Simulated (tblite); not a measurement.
## TePb: one setting at a time in tblite

Simulated with tblite 0.8.0. This is a test of settings. The cell was built from a prototype and was relaxed with r2SCAN in plane waves (unnamed code). Not every such cell is a known phase. All runs are without spin polarisation.

The symmetry is P6_3/mmc (No. 194, hexagonal); a = 4.544 Å, c = 7.926 Å in the conventional setting, 35.43 Å³ an atom. Around Pb lie 6 Te at 3.29 Å; around Te lie 6 Pb at 3.29 Å.

The base run uses GFN2-xTB on a cluster of 36 atoms.

```python
import json
from ase import Atoms
from ase.build import make_supercell
from ase.units import Bohr, GPa, Hartree
from tblite.interface import Calculator

atoms = Atoms(['Pb', 'Pb', 'Te', 'Te'],
              cell=[[4.543952, 0.0, -0.0], [-2.271976, 3.935177, 0.0], [-0.0, -0.0, 7.925764]],
              scaled_positions=[[-0.0, 0.0, -0.0], [0.0, 0.0, 0.5], [0.333333, 0.666667, 0.25], [0.666667, 0.333333, 0.75]],
              pbc=True)
cluster = make_supercell(atoms, [[3, 0, 0], [0, 3, 0], [0, 0, 1]])
calc = Calculator('GFN2-xTB', cluster.numbers, cluster.positions / Bohr, lattice=cluster.cell[:] / Bohr, periodic=cluster.pbc)
calc.set('temperature', 0.02 / Hartree)
calc.set('max-iter', 150)
res = calc.singlepoint()
levels = res.get('orbital-energies') * Hartree
nv = round(res.get('orbital-occupations').sum() / 2)
cells = len(cluster) // len(atoms)
out = {'energy_per_cell': res.get('energy') * Hartree / cells, 'homo': levels[nv - 1], 'lumo': levels[nv],
       'stress': (-res.get('virial') * Hartree / cluster.get_volume() / GPa).tolist(), 'charges': res.get('charges')[:len(atoms)].tolist(), 'electrons': 2 * nv / cells}
json.dump(out, open('results.json', 'w'))
for key, value in out.items():
    print(key, value)
```

Command: `python run.py`. It took 1.9 s on 1 thread of Arm Neoverse V1, with other jobs on the host, peak memory 0.097 GiB.

It converged with a gap of 1.27 eV and a pressure of -3.43 GPa (positive in compression). xTB was fitted to molecules, so gaps, charges and pressures of solids can be far off.

Each further run moved one setting: temperature (electronic temperature in eV); method (Hamiltonian); cluster (size of the cluster in conventional cells). Changes are from the base run, which isn't itself converged in every setting; energies of another Hamiltonian, functional, basis or charge aren't compared, and those at a high electronic temperature are mostly its entropy term.

| setting | how it ended | gap change (eV) | energy change (meV/atom) | pressure change (GPa) | time (s) |
| --- | --- | --- | --- | --- | --- |
| temperature = 0.3 | converged | 0.10 | -15.7 | 0.23 | 2 |
| method = IPEA1-xTB | converged | -1.22 | – | -2.69 | 1.2 |
| temperature = 0.1 | converged | 0.00 | 0.0 | 0.00 | 1.9 |
| temperature = 2.0 (poor on purpose) | converged | 0.98 | -2773.5 | 13.93 | 1.9 |
| cluster = 1x1x1 (poor on purpose) | not converged | – | – | – | 0.87 |
| cluster = 4x4x2 | converged | 0.23 | -221.8 | -2.74 | 9.5 |

temperature = 0.1 changes nothing that matters here. With cluster = 1x1x1 the cycle ended unconverged.

The end of the log, shortened, for cluster = 1x1x1:

```
    142     -10.51573598023  -7.2146220E-02   2.1860706E-01
    143     -10.50359292581   1.2143054E-02   3.4210739E-01
    144     -10.51094463982  -7.3517140E-03   2.5795925E-01
    145     -10.51039148570   5.5315412E-04   2.9781397E-01
    146     -10.46003207559   5.0359410E-02   6.5938921E-01
    147     -10.50791950060  -4.7887425E-02   3.1679266E-01
    148     -10.44055494566   6.7364555E-02   7.6209020E-01
    149     -10.49076666036  -5.0211715E-02   4.7130340E-01
    150     -10.43820692747   5.2559733E-02   7.7353041E-01
------------------------------------------------------------
 total:                                   0.253 sec
tblite.exceptions.TBLiteRuntimeError: SCF not converged in 150 cycles
```

Spin-orbit coupling is left out; in compounds of Pb, Bi, Tl or Hg it can lower a gap by up to about 1 eV, split its edges or invert the bands.
